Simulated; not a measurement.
# YbAs, a known structure type with other elements, at an estimated volume

```yaml
crystal:
  lattice:
    - [2.82139, 2.82139, 0.00000]
    - [-2.82139, 2.82139, 0.00000]
    - [0.00000, 0.00000, 5.64278]
  atoms:
    - { symbol: Yb, position: [0.00000, 0.00000, 0.00000] }
    - { symbol: Yb, position: [0.50000, 0.50000, 0.50000] }
    - { symbol: As, position: [0.00000, 0.00000, 0.50000] }
    - { symbol: As, position: [0.50000, 0.50000, 0.00000] }
```

Single point with PBEsol, collinear spin. Cutoff 420 eV, PAW datasets, 6×6×4 Γ-centred k mesh, fermi-dirac filling (width 0.1 eV).

The state carries no moments; the state need not be the lowest.

**At the Fermi level.** It is a metal, with about 6.4 states/eV a cell as the mean within 0.25 eV of the Fermi level, mostly Yb f (59 %), As p (27 %) and Yb d (12 %).
**Charges.** Bader charges in e: Yb +1.41, As -1.41. In the mean Yb gives up most and As takes most.
**Contacts.** Yb–As at 2.82 Å: least valence density 0.27 e/Å³ and ELF 0.21 there. These are pseudo-fields; inside the PAW spheres they differ from the all-electron ones.
**Formation energy.** -1.17 eV an atom against the elements' usual phases (free molecules for gases, crystals otherwise, with no correction for O₂ or N₂), so it is bound against them; other compounds may still compete. Relaxing would lower it.
**Stress.** The pressure is 2.2 GPa (compression positive), so with the atoms held at these fractions the cell would first expand.

Origin: a known structure type with other elements, at an estimated volume, so it need not be a known compound. Caveats: f levels without a U or exact exchange are poorly placed.

Cost: the run behind this (4 atoms in its input) took 80 s on one thread (processor not recorded). The program was a development build.
